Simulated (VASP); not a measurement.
Input of a VASP 6.6.1 run:

File INCAR:

```
SYSTEM = Si48H19N
AGGAC = 0.0 ; ALGO = Fast
EDIFF = 1E-7 ; ENCUT = 400
GGA = MK ; ISIF = 2
ISMEAR = 0 ; ISYM = 0
LASPH = .TRUE. ; LCHARG = .FALSE.
LREAL = Auto ; LUSE_VDW = .TRUE.
LWAVE = .FALSE. ; NBANDS = 148
NELM = 100 ; PARAM1 = 0.1234
PARAM2 = 1.0 ; PREC = Accurate
SIGMA = 0.03
```

Contents of KPOINTS:

```
k-points
0
G
  1 1 1
  0 0 0
```

POSCAR

```
Si48H19N
1.0
    7.6805938572      7.6805938572      0.0000000000
   -7.6805938572      7.6805938572      0.0000000000
    0.0000000000      0.0000000000     23.4276500000
Si H N
48 19 1
Direct
    0.6855000000      0.3150000000      0.4107000000
    0.8157000000      0.6879000000      0.4088000000
    0.0421000000      0.9588000000      0.4429000000
    0.3127000000      0.1850000000      0.4088000000
    0.9622000000      0.5427000000      0.4388000000
    0.1954000000      0.8050000000      0.4183000000
    0.4575000000      0.0380000000      0.4385000000
    0.5385000000      0.4622000000      0.4382000000
    0.8756000000      0.3896000000      0.3782000000
    0.8915000000      0.8770000000      0.3788000000
    0.1238000000      0.1091000000      0.3786000000
    0.3883000000      0.3748000000      0.3764000000
    0.1119000000      0.6278000000      0.3755000000
    0.3722000000      0.8885000000      0.3752000000
    0.6106000000      0.1248000000      0.3780000000
    0.6259000000      0.6122000000      0.3761000000
    0.9999000000      0.2494000000      0.3255000000
    0.9996000000      0.7499000000      0.3121000000
    0.2492000000      0.9998000000      0.3119000000
    0.4999000000      0.2491000000      0.3120000000
    0.2495000000      0.5002000000      0.3242000000
    0.5000000000      0.7507000000      0.3240000000
    0.7510000000      0.0003000000      0.3255000000
    0.7503000000      0.4992000000      0.3120000000
    0.8729000000      0.1273000000      0.2652000000
    0.8764000000      0.6240000000      0.2563000000
    0.1225000000      0.8766000000      0.2560000000
    0.3753000000      0.1232000000      0.2563000000
    0.1260000000      0.3725000000      0.2649000000
    0.3733000000      0.6267000000      0.2645000000
    0.6278000000      0.8742000000      0.2649000000
    0.6237000000      0.3756000000      0.2563000000
    0.7514000000      0.2486000000      0.2023000000
    0.7488000000      0.7514000000      0.2025000000
    0.9954000000      0.0046000000      0.2026000000
    0.2485000000      0.2513000000      0.2024000000
    0.0039000000      0.4962000000      0.2028000000
    0.2509000000      0.7490000000      0.2024000000
    0.5038000000      0.9962000000      0.2028000000
    0.4963000000      0.5037000000      0.2027000000
    0.8750000000      0.3750000000      0.1455000000
    0.8750000000      0.8750000000      0.1455000000
    0.1250000000      0.1250000000      0.1455000000
    0.3750000000      0.3750000000      0.1455000000
    0.1250000000      0.6250000000      0.1455000000
    0.3750000000      0.8750000000      0.1455000000
    0.6250000000      0.1250000000      0.1455000000
    0.6250000000      0.6250000000      0.1455000000
    0.9516000000      0.2984000000      0.1067000000
    0.7984000000      0.4516000000      0.1067000000
    0.9516000000      0.7984000000      0.1067000000
    0.7984000000      0.9516000000      0.1067000000
    0.2016000000      0.0484000000      0.1067000000
    0.0484000000      0.2016000000      0.1067000000
    0.4516000000      0.2984000000      0.1067000000
    0.2984000000      0.4516000000      0.1067000000
    0.2016000000      0.5484000000      0.1067000000
    0.0484000000      0.7016000000      0.1067000000
    0.4516000000      0.7984000000      0.1067000000
    0.2984000000      0.9516000000      0.1067000000
    0.7016000000      0.0484000000      0.1067000000
    0.5484000000      0.2016000000      0.1067000000
    0.7016000000      0.5484000000      0.1067000000
    0.5484000000      0.7016000000      0.1067000000
    0.3235000000      0.6778000000      0.4867000000
    0.1870000000      0.7078000000      0.5161000000
    0.2963000000      0.8159000000      0.5150000000
    0.2574000000      0.7448000000      0.4923000000
```

Potentials or basis: VASP PAW PBE potentials, release 64 (Si, H, N).

Run with:

```sh
$ cat potpaw_PBE.64/Si/POTCAR potpaw_PBE.64/H/POTCAR potpaw_PBE.64/N/POTCAR > POTCAR
$ mpirun -np 8 vasp_gam > vasp.out
```

Question: Predict the band gap on the k mesh.

Answer: 0.48 eV, direct.

Question: What does it give for the largest force?

Answer: 0.356 eV/Å.

Forces on the atoms (eV/Å):
```
Si  -0.036 -0.011 -0.016
Si   0.056  0.002 -0.047
Si  -0.040 -0.007  0.119
Si   0.063  0.004 -0.042
Si  -0.014 -0.011  0.086
Si   0.035  0.000  0.051
Si  -0.017  0.011  0.090
Si   0.019  0.013  0.095
Si  -0.012 -0.027  0.043
Si  -0.004 -0.046  0.044
Si  -0.017  0.038  0.036
Si   0.017 -0.048  0.047
Si  -0.012 -0.015  0.038
Si   0.012  0.011  0.029
Si  -0.008  0.039  0.052
Si   0.007  0.037  0.072
Si   0.007 -0.002  0.015
Si  -0.030 -0.038  0.066
Si  -0.031  0.053  0.053
Si  -0.013  0.000  0.106
Si   0.011 -0.009 -0.001
Si  -0.001  0.008  0.018
Si  -0.001 -0.004  0.015
Si   0.000  0.018  0.093
Si   0.004  0.003 -0.022
Si  -0.004 -0.012 -0.013
Si   0.009  0.005 -0.020
Si  -0.008 -0.010 -0.035
Si   0.012 -0.002  0.008
Si  -0.005  0.002 -0.018
Si   0.003  0.001 -0.001
Si   0.017  0.001 -0.039
Si   0.008 -0.005 -0.009
Si  -0.011 -0.007 -0.042
Si  -0.018 -0.001 -0.008
Si  -0.005  0.010 -0.018
Si   0.004 -0.004 -0.025
Si   0.008  0.001 -0.013
Si   0.005  0.003 -0.017
Si  -0.012 -0.002 -0.015
Si   0.310  0.017 -0.110
Si  -0.331 -0.002 -0.124
Si  -0.331 -0.003 -0.130
Si  -0.317 -0.008 -0.110
Si   0.320 -0.016 -0.114
Si   0.317  0.017 -0.102
Si   0.310 -0.011 -0.115
Si  -0.315  0.016 -0.101
H   -0.317 -0.021 -0.041
H    0.292  0.024  0.053
H   -0.292  0.040  0.057
H    0.321 -0.036 -0.051
H   -0.292 -0.038  0.057
H    0.321  0.030 -0.051
H   -0.291  0.021  0.054
H    0.328 -0.017 -0.042
H   -0.327  0.029 -0.045
H    0.295 -0.035  0.051
H   -0.327 -0.033 -0.044
H    0.295  0.036  0.051
H   -0.317  0.018 -0.041
H    0.292 -0.022  0.053
H   -0.291 -0.020  0.054
H    0.328  0.017 -0.040
H    0.173 -0.003 -0.014
H   -0.026 -0.139  0.094
H   -0.024  0.142  0.093
N   -0.106 -0.004 -0.118
```

Caveat: the PAW data sets were made with another functional, which shifts forces and pressure a little.

Run time: the optB86b-vdW single point behind this (68 atoms in its input) took 4.6 min (wall time) on 8 MPI ranks of Intel Xeon 6975P-C (Granite Rapids). The host was shared with other jobs.
